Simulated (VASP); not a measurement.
Wanted: the native input for a VASP 6.6.1 run.

```
Task                   : work function
Functional             : PBEsol
Potentials or basis    : VASP PAW PBE potentials, release 64 (Mg, S)
Cutoff                 : 520 eV
k mesh                 : 7 × 7 × 1
Occupations            : gaussian, width 0.03 eV
Spin                   : no spin polarisation
Dipole correction      : yes
Further INCAR settings : ALGO = Fast; EDIFF = 1e-07
```

The structure of MgS lies in POSCAR:

```
MgS                                     
1.0
    3.6615544800      0.0000000000      0.0000000000
    0.0000000000      3.6615544800      0.0000000000
    0.0000000000      0.0000000000     26.9455500000
  Mg              S             
     6     6
Direct
     0.0000000000000000    0.0000000000000000    0.2641700504587730
     0.5000000000000000    0.5000000000000000    0.3535932615089409
     0.0000000000000000    0.0000000000000000    0.4528578856471688
     0.5000000000000000    0.5000000000000000    0.5471421143528312
     1.0000000000000000    0.0000000000000000    0.6464067384910590
     0.5000000000000000    0.5000000000000000    0.7358299495412270
     0.5000000000000000    0.5000000000000000    0.2566780868274334
     0.0000000000000000    0.0000000000000000    0.3568443371878159
     0.5000000000000000    0.5000000000000000    0.4513364355728255
     0.0000000000000000    0.0000000000000000    0.5486635644271745
     0.5000000000000000    0.5000000000000000    0.6431556628121842
     0.0000000000000000    1.0000000000000000    0.7433219131725666
```

The cell was built by a generator and needn't be a form met in nature.

These files were run (other wordings do the same):

INCAR

```
SYSTEM = MgS
PREC = Accurate ; ENCUT = 520
EDIFF = 1E-7 ; ISMEAR = 0
SIGMA = 0.03 ; LREAL = .False.
LASPH = .True. ; NELM = 60
ALGO = Fast ; ISIF = 2
LWAVE = .False. ; LCHARG = .True.
LDIPOL = .True. ; IDIPOL = 3
DIPOL = 0.5 0.5 0.500 ; GGA = PS
LVHAR = .True. ; LVACPOTAV = .True.
KPAR = 4
```

KPOINTS

```
regular mesh
0
Gamma
  7 7 1
  0 0 0
```

Potentials or basis: VASP PAW PBE potentials, release 64 (Mg, S).

Launch:

```sh
$ cat potpaw_PBE.64/Mg/POTCAR potpaw_PBE.64/S/POTCAR > POTCAR
$ mpirun -np 4 vasp_std > vasp.out
```

It gave:

The largest force is 0.004 eV/Å and the band gap on the k mesh is 2.98 eV, indirect (least direct gap 3.04 eV). The ionisation potential of the upper face is 5.48 eV.

Caveat: the PAW data sets were made with another functional, which shifts forces and pressure a little.

Wall time 54 s on 4 MPI ranks on Intel(R) Xeon(R) 6975P-C (Granite Rapids), with other jobs on the host, peak memory 0.41 GiB a rank.
